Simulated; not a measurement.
Theory: DFT PBE, scalar-relativistic, plane waves, PAW. Settings: cutoff 420 eV, Γ-centred meshes spaced at most about 0.3 Å⁻¹, and about 0.25 Å⁻¹ or finer for metals (2π included), Gaussian smearing. No spin polarisation.

All energies are static (0 K, no zero-point motion).

Compare these two cells of Ti3Si2N5, each relaxed at this level.

A.

```
CELL_PARAMETERS angstrom
1.44722 0.83555 12.61635
-1.44722 0.83555 12.61635
0.00000 -1.67111 12.61635
ATOMIC_POSITIONS crystal
Ti 0.10168 0.10168 0.10168
Ti 0.89832 0.89832 0.89832
Ti 0.50000 0.50000 0.50000
Si 0.69961 0.69961 0.69961
Si 0.30039 0.30039 0.30039
N 0.38980 0.38980 0.38980
N 0.00000 0.00000 0.00000
N 0.61020 0.61020 0.61020
N 0.19986 0.19986 0.19986
N 0.80014 0.80014 0.80014
```

B.

```
CELL_PARAMETERS angstrom
1.42325 0.82171 12.72173
-1.42325 0.82171 12.72173
0.00000 -1.64342 12.72173
ATOMIC_POSITIONS crystal
Ti 0.00000 0.00000 0.00000
Ti 0.19750 0.19750 0.19750
Ti 0.80250 0.80250 0.80250
Si 0.40068 0.40068 0.40068
Si 0.59932 0.59932 0.59932
N 0.70752 0.70752 0.70752
N 0.29248 0.29248 0.29248
N 0.90556 0.90556 0.90556
N 0.50000 0.50000 0.50000
N 0.09444 0.09444 0.09444
```

Question: Which placement of the atoms is lower in energy, and by how much?

Answer: B is lower, by 58 meV/atom. The two share one framework of sites and differ in which element sits where. A has Ti and Si ordered on rock salt sites, space group R-3m (No. 166), 9.2 Å³/atom and no gap on its mesh; B has Ti and Si ordered on rock salt sites, space group R-3m (No. 166), 8.9 Å³/atom and no gap. Counting N atoms around Si and Ti (those within 1.25 times the shortest such distance or 1.15 times the sum of covalent radii, 1.27 where that leaves under three; a plus sign parts nearer from farther groups; a slash parts the counts of unlike sites), A has Ti 3+3/6, Si 3+3 and B has Ti 3+3/6, Si 6. In A, Ti on a site of symmetry 3m has 3 N at 2.06 Å, 3 N at 2.39 Å and 9 Ti at 2.89–2.97 Å; Si is surrounded by 3 N at 1.89 Å and 3 N at 2.08 Å; N on a site of symmetry 3m has 3 Si at 1.89 Å and 3 Ti at 2.39 Å; 3 more sites not described. In B, Ti on a site of symmetry -3m has 6 N at 2.27 Å and 6 Ti at 2.85 Å; around Si lie 6 N at 1.93–1.94 Å; around N on a site of symmetry 3m lie 3 Si at 1.93 Å and 3 Ti at 2.27 Å; 3 more sites not described. Both come from invented guesses.

Cells relaxed within their symmetry can be saddle points.
